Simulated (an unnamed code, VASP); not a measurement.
SiGe: VASP beside the unnamed code

```
Si Ge
1.0
     3.92020    0.00000    0.00000
    -1.96010    3.39499    0.00000
     0.00000    0.00000   28.00000
Si Ge
1 1
Cartesian
  0.0000 2.2633 14.2310
  1.9601 1.1317 13.7690
```

The cell was built by a generator and needn't be a form met in nature.

Alike in both runs: task single point; functional PBE; dispersion D3(BJ); k mesh 6 × 6 × 1; occupations gaussian, width 0.1 eV; no spin polarisation.

|  | VASP | unnamed code |
| --- | --- | --- |
| version | VASP 6.6.1 | unnamed code |
| potentials or method | VASP PAW PBE potentials, release 64 (Si, Ge_d) | scalar-relativistic, plane waves, PAW |
| plane-wave cutoff (eV) | 520 | 420 |
| valence electrons in the cell | 18 | 18 |

```csv
,VASP,unnamed code,unnamed code less VASP
gap on the k mesh at the Fermi level (eV),none,none,-
least direct gap on the mesh (eV),0.00,0.00,+0.001
rms of the force components (eV/Å),0.157,0.161,+0.0040
```

Atom by atom the forces differ by 0.004 eV/Å (rms over components). A gap of «none» marks a metal or a gap that the smearing closes. The functional is the same, so the differences come from potentials, cutoffs and numerics.

Expect the measured gap to be larger: semilocal functionals such as PBE lack the derivative discontinuity.

A gap of «none» marks a metal or a gap under the smearing width.

Time and hardware:

- unnamed code: 4.2 s of wall time on 1 thread of an Arm Neoverse V1, started by `dft run input.yaml --threads 1 --pin off --max-ram 3072MiB --backend cpu --events-out ev --progress --plain --runs-dir out`.

Each run was timed once on a host shared with other jobs, which can slow it. A time includes anything else that the run computed. The unnamed code was a development build.
